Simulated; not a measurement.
A relaxation of cell and atoms of B4SbN3 as one 8-atom ordering (Amm2) on the zincblende lattice with the program, at the level r2SCAN. The starting cell comes from a relaxation with PBE.

```yaml
crystal:
  lattice:
    - [2.6516655032, 0.0, 0.0]
    - [0.0, 3.8187743242, 4.4085549724]
    - [0.0, -3.8187743242, 4.4085549724]
  atoms:
    - { symbol: "N", position: [0.0, -0.0787388888, -0.0787388888] }
    - { symbol: "N", position: [0.5, 0.0528179824, 0.3964592708] }
    - { symbol: "N", position: [0.5, 0.3964592708, 0.0528179824] }
    - { symbol: Sb, position: [0.0, 0.5455220062, 0.5455220062] }
    - { symbol: B, position: [0.5, 0.9089700608, 0.9089700608] }
    - { symbol: B, position: [0.0, 0.9430650354, 0.4217643379] }
    - { symbol: B, position: [0.0, 0.4217643379, 0.9430650354] }
    - { symbol: B, position: [0.5, 0.3101401952, 0.3101401952] }
kpoints:
  mp_grid: { grid: [8, 4, 4] }
hamiltonian:
  xc: r2scan
scf:
  occupations: { method: fermi_dirac, width: 0.02 }
relax:
  f_tol: 0.005
  cell: {}
```

The trajectory has 9 recorded frames, each with positions in Å and forces in eV/Å. The last, and any step after a large change of cell, is solved on a basis re-selected at its cell; pressure is positive in compression.

Step 1: energy 0.0 meV/atom from step 1, largest force component 0.143 eV/Å, pressure -2.74 GPa
```xyz
8
Lattice="2.6517 0.0000 0.0000 0.0000 3.8188 4.4086 0.0000 -3.8188 4.4086" Properties=species:S:1:pos:R:3:forces:R:3 pbc="T T T"
N     0.0000    0.0000   -0.6942    0.0000    0.0000   -0.0660
N     1.3258   -1.3123    1.9807    0.0000    0.0258   -0.0296
N     1.3258    1.3123    1.9807    0.0000   -0.0258   -0.0296
Sb    0.0000    0.0000    4.8099    0.0000    0.0000   -0.0297
B     1.3258    0.0000    8.0145    0.0000    0.0000    0.1428
B     0.0000    1.9907    6.0169    0.0000    0.0573    0.0123
B     0.0000   -1.9907    6.0169    0.0000   -0.0573    0.0123
B     1.3258    0.0000    2.7345    0.0000    0.0000   -0.0124
```

Step 2 (rejected): energy +2.0 meV/atom from step 1, largest force component 0.352 eV/Å, pressure +0.05 GPa
```xyz
8
Lattice="2.6403 0.0000 0.0000 0.0000 3.7871 4.3811 0.0000 -3.7871 4.3811" Properties=species:S:1:pos:R:3:forces:R:3 pbc="T T T"
N     0.0000    0.0000   -0.5654    0.0000    0.0000   -0.3523
N     1.3202   -1.3067    1.9300    0.0000   -0.0602    0.1059
N     1.3202    1.3067    1.9300    0.0000    0.0602    0.1059
Sb    0.0000    0.0000    4.7310    0.0000    0.0000    0.1400
B     1.3202    0.0000    8.0897    0.0000    0.0000   -0.0596
B     0.0000    1.9684    5.9331    0.0000    0.0156    0.1001
B     0.0000   -1.9684    5.9331    0.0000   -0.0156    0.1001
B     1.3202    0.0000    2.6862    0.0000    0.0000   -0.1401
```

Step 3: energy -1.3 meV/atom from step 1, largest force component 0.113 eV/Å, pressure -1.20 GPa
```xyz
8
Lattice="2.6449 0.0000 0.0000 0.0000 3.7995 4.3935 0.0000 -3.7995 4.3935" Properties=species:S:1:pos:R:3:forces:R:3 pbc="T T T"
N     0.0000    0.0000   -0.6609    0.0000    0.0000   -0.1131
N     1.3225   -1.3086    1.9665    0.0000    0.0167   -0.0262
N     1.3225    1.3086    1.9665    0.0000   -0.0167   -0.0262
Sb    0.0000    0.0000    4.7807    0.0000    0.0000    0.0069
B     1.3225    0.0000    8.0187    0.0000    0.0000    0.0742
B     0.0000    1.9799    5.9801    0.0000    0.0440    0.0761
B     0.0000   -1.9799    5.9801    0.0000   -0.0440    0.0761
B     1.3225    0.0000    2.7225    0.0000    0.0000   -0.0677
```

**Question.** How does the relaxation go on, and where does it end?

**Answer.**
Step 4: energy -1.5 meV/atom from step 1, largest force component 0.074 eV/Å, pressure -0.90 GPa
```xyz
8
Lattice="2.6441 0.0000 0.0000 0.0000 3.7915 4.4047 0.0000 -3.7915 4.4047" Properties=species:S:1:pos:R:3:forces:R:3 pbc="T T T"
N     0.0000    0.0000   -0.6675    0.0000    0.0000   -0.0719
N     1.3220   -1.3067    1.9718    0.0000   -0.0166   -0.0546
N     1.3220    1.3067    1.9718    0.0000    0.0166   -0.0546
Sb    0.0000    0.0000    4.7933    0.0000    0.0000   -0.0650
B     1.3220    0.0000    8.0478    0.0000    0.0000    0.0429
B     0.0000    1.9740    5.9958    0.0000    0.0380    0.0740
B     0.0000   -1.9740    5.9958    0.0000   -0.0380    0.0740
B     1.3220    0.0000    2.7237    0.0000    0.0000    0.0548
```

Step 5: energy -1.7 meV/atom from step 1, largest force component 0.080 eV/Å, pressure -0.08 GPa
```xyz
8
Lattice="2.6402 0.0000 0.0000 0.0000 3.7870 4.3975 0.0000 -3.7870 4.3975" Properties=species:S:1:pos:R:3:forces:R:3 pbc="T T T"
N     0.0000    0.0000   -0.6741    0.0000    0.0000   -0.0386
N     1.3201   -1.3039    1.9686    0.0000   -0.0795   -0.0314
N     1.3201    1.3039    1.9686    0.0000    0.0795   -0.0314
Sb    0.0000    0.0000    4.7829    0.0000    0.0000   -0.0134
B     1.3201    0.0000    8.0321    0.0000    0.0000    0.0314
B     0.0000    1.9671    5.9914    0.0000    0.0723    0.0209
B     0.0000   -1.9671    5.9914    0.0000   -0.0723    0.0209
B     1.3201    0.0000    2.7215    0.0000    0.0000    0.0415
```

Step 6: energy -1.8 meV/atom from step 1, largest force component 0.020 eV/Å, pressure +0.03 GPa
```xyz
8
Lattice="2.6394 0.0000 0.0000 0.0000 3.7867 4.4022 0.0000 -3.7867 4.4022" Properties=species:S:1:pos:R:3:forces:R:3 pbc="T T T"
N     0.0000    0.0000   -0.6823    0.0000    0.0000   -0.0060
N     1.3197   -1.3044    1.9705    0.0000    0.0204    0.0180
N     1.3197    1.3044    1.9705    0.0000   -0.0204    0.0180
Sb    0.0000    0.0000    4.7889    0.0000    0.0000   -0.0074
B     1.3197    0.0000    8.0434    0.0000    0.0000    0.0088
B     0.0000    1.9716    5.9979    0.0000   -0.0131   -0.0149
B     0.0000   -1.9716    5.9979    0.0000    0.0131   -0.0149
B     1.3197    0.0000    2.7288    0.0000    0.0000   -0.0014
```

Step 7: energy -1.8 meV/atom from step 1, largest force component 0.014 eV/Å, pressure -0.01 GPa
```xyz
8
Lattice="2.6384 0.0000 0.0000 0.0000 3.7903 4.4043 0.0000 -3.7903 4.4043" Properties=species:S:1:pos:R:3:forces:R:3 pbc="T T T"
N     0.0000    0.0000   -0.6834    0.0000    0.0000    0.0007
N     1.3192   -1.3046    1.9719    0.0000   -0.0136   -0.0135
N     1.3192    1.3046    1.9719    0.0000    0.0136   -0.0135
Sb    0.0000    0.0000    4.7906    0.0000    0.0000    0.0083
B     1.3192    0.0000    8.0503    0.0000    0.0000   -0.0011
B     0.0000    1.9735    5.9997    0.0000    0.0069    0.0106
B     0.0000   -1.9735    5.9997    0.0000   -0.0069    0.0106
B     1.3192    0.0000    2.7296    0.0000    0.0000   -0.0021
```

Step 8: energy -1.8 meV/atom from step 1, largest force component 0.002 eV/Å, pressure 0.00 GPa
```xyz
8
Lattice="2.6389 0.0000 0.0000 0.0000 3.7896 4.4026 0.0000 -3.7896 4.4026" Properties=species:S:1:pos:R:3:forces:R:3 pbc="T T T"
N     0.0000    0.0000   -0.6829    0.0000    0.0000    0.0002
N     1.3194   -1.3048    1.9706    0.0000    0.0008    0.0003
N     1.3194    1.3048    1.9706    0.0000   -0.0008    0.0003
Sb    0.0000    0.0000    4.7890    0.0000    0.0000    0.0007
B     1.3194    0.0000    8.0468    0.0000    0.0000   -0.0005
B     0.0000    1.9729    5.9978    0.0000   -0.0009   -0.0013
B     0.0000   -1.9729    5.9978    0.0000    0.0009   -0.0013
B     1.3194    0.0000    2.7282    0.0000    0.0000    0.0017
```

Step 9: energy -1.8 meV/atom from step 1, largest force component 0.002 eV/Å, pressure 0.00 GPa
```xyz
8
Lattice="2.6389 0.0000 0.0000 0.0000 3.7896 4.4026 0.0000 -3.7896 4.4026" Properties=species:S:1:pos:R:3:forces:R:3 pbc="T T T"
N     0.0000    0.0000   -0.6829    0.0000    0.0000    0.0002
N     1.3194   -1.3048    1.9706    0.0000    0.0008    0.0003
N     1.3194    1.3048    1.9706    0.0000   -0.0008    0.0003
Sb    0.0000    0.0000    4.7890    0.0000    0.0000    0.0007
B     1.3194    0.0000    8.0468    0.0000    0.0000   -0.0005
B     0.0000    1.9729    5.9978    0.0000   -0.0009   -0.0014
B     0.0000   -1.9729    5.9978    0.0000    0.0009   -0.0014
B     1.3194    0.0000    2.7282    0.0000    0.0000    0.0018
```

In 8 steps the volume changed by -1.4 %; between the first SCF and the last, each on a basis chosen for its cell, the energy fell by 1.8 meV an atom. At the end: the symmetry is Amm2 (No. 38, orthorhombic); a = 2.639 Å, b = 7.579 Å, c = 8.805 Å in the conventional setting, 11.01 Å³ an atom. Around N lie 2 B at 1.32 Å; around N lie 3 B at 1.46–1.51 Å; around Sb lie 4 B at 2.31–2.45 Å and 2 Sb at 2.64 Å; around B lie 2 N at 1.32 Å; around B lie 2 N at 1.46 Å and 1 Sb at 2.31 Å; around B lie 2 N at 1.51 Å and 2 Sb at 2.45 Å.

Run as `dft run input.yaml --threads 4 --pin off --max-ram 6451MiB --backend cpu --events-out ev --progress --plain --runs-dir out`.

**Question.** What wall time did it need on 4 threads of Arm Neoverse V1, on a shared host, load about 0.5 per core, and what peak of host memory did it reach?

**Answer.** About 40 s, with a peak of 0.55 GiB.

The cell comes from a prototype generator: it can be a known phase or a hypothetical one. Spin polarisation is off.

Where bands overlap the cell is a metal at that level, and these k meshes limit energies, forces and stress. Overlaps of a few tenths of an eV in semilocal functionals can be an artefact that a hybrid or GW lifts.
